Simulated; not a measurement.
CaI₂ built on the CdI2 prototype, relaxed with r2SCAN+rVV10 in a plane-wave code. Space group P-3m1 (No. 164), trigonal; a = 4.468 Å, c = 6.973 Å in the conventional setting, 40.19 Å³ an atom. Ca is surrounded by 6 I at 3.13 Å; I is surrounded by 3 Ca at 3.13 Å.

The axes x, y and z are those of this cell:
```
Ca I
1.0
     4.46800    0.00000    0.00000
    -2.23400    3.86940    0.00000
     0.00000    0.00000    6.97318
Ca I
1 2
Direct
  0.00000 0.00000 0.00000
  0.33333 0.66667 0.25409
  0.66667 0.33333 0.74591
```

Unstrained: The PBE gap is indirect, 3.474 eV (Γ to M), below the direct gap of 4.195 eV at Γ. r2SCAN gives an indirect gap of 3.943 eV, from Γ to M; the least direct gap is 4.714 eV at k = (0, 1/3, 1/4). With HSE06 the valence top lies at Γ and the conduction bottom at M, 4.553 eV higher; the smallest vertical gap, at Γ, is 5.207 eV. Meshes: PBE 6×6×4, r2SCAN 6×6×4, HSE06 6×6×4. Strains are changes of length per length. After each strain the atoms were relaxed again with r2SCAN+rVV10 in this cell and within any symmetry left, so distortions that break it or need a larger cell weren't tested; points keep the names that they have in the unstrained zone. Calculated for a static, non-magnetic cell.

**Question.** Estimate what uniaxial -1.97 % along x, other directions held does to the gap.

**Answer.** PBE: the gap goes from 3.474 to 3.446 eV (-0.027 eV); with r2SCAN the top three valence levels at Γ, grouped 1+2 from the top over 237 meV, become 1+1+1 over 232 meV. r2SCAN: the gap goes from 3.943 to 3.914 eV (-0.029 eV). HSE06: the gap goes from 4.553 to 4.519 eV (-0.035 eV).

**Question.** For epitaxial +3.59 % in the xy plane, how far does the free direction move, and what happens to the gap?

**Answer.** The normal strain at zero normal stress is -2.87 %, 0.80 of the in-plane strain with the sign turned. PBE: the gap goes from 3.474 to 3.423 eV (-0.051 eV); with r2SCAN the top three valence levels at Γ, grouped 1+2 from the top over 237 meV, become 1+2 over 475 meV. r2SCAN: the gap goes from 3.943 to 3.889 eV (-0.054 eV). HSE06: the gap goes from 4.553 to 4.502 eV (-0.052 eV).

**Question.** Estimate what isotropic -1.23 % on every length does to the gap.

**Answer.** PBE: the gap goes from 3.474 to 3.378 eV (-0.096 eV); with r2SCAN the top three valence levels at Γ, grouped 1+2 from the top over 237 meV, become 1+2 over 230 meV. r2SCAN: the gap goes from 3.943 to 3.842 eV (-0.101 eV). HSE06: the gap goes from 4.553 to 4.442 eV (-0.111 eV).

No spin-orbit coupling is included; it can move band edges with weight on the heavy atoms by tenths of an eV.

Coordinates of k points refer to the reciprocal vectors of the primitive cell of the runs.

The meshes of the hybrids are coarse, so their gaps aren't converged to the digits shown.

The splittings at Γ are without spin-orbit coupling, which is tenths of an eV in such compounds, regroups them and changes the shifts of the gap.

Wall times with 3 atoms in the input: PBE single point (4 runs), 0.91 to 1.8 s each; r2SCAN single point (4 runs), 1.8 to 3.6 s each; HSE06 single point (4 runs), 44 to 87 s each. They ran on 4 threads of Arm Neoverse V2 (where recorded). Launch command of the longest: `dft run input.yaml --threads 4 --pin off --max-ram 4608MiB --backend cpu --events-out ev --progress --plain --runs-dir out`. This isn't a like-for-like benchmark. Some hosts were shared with other jobs. The program was a development build.
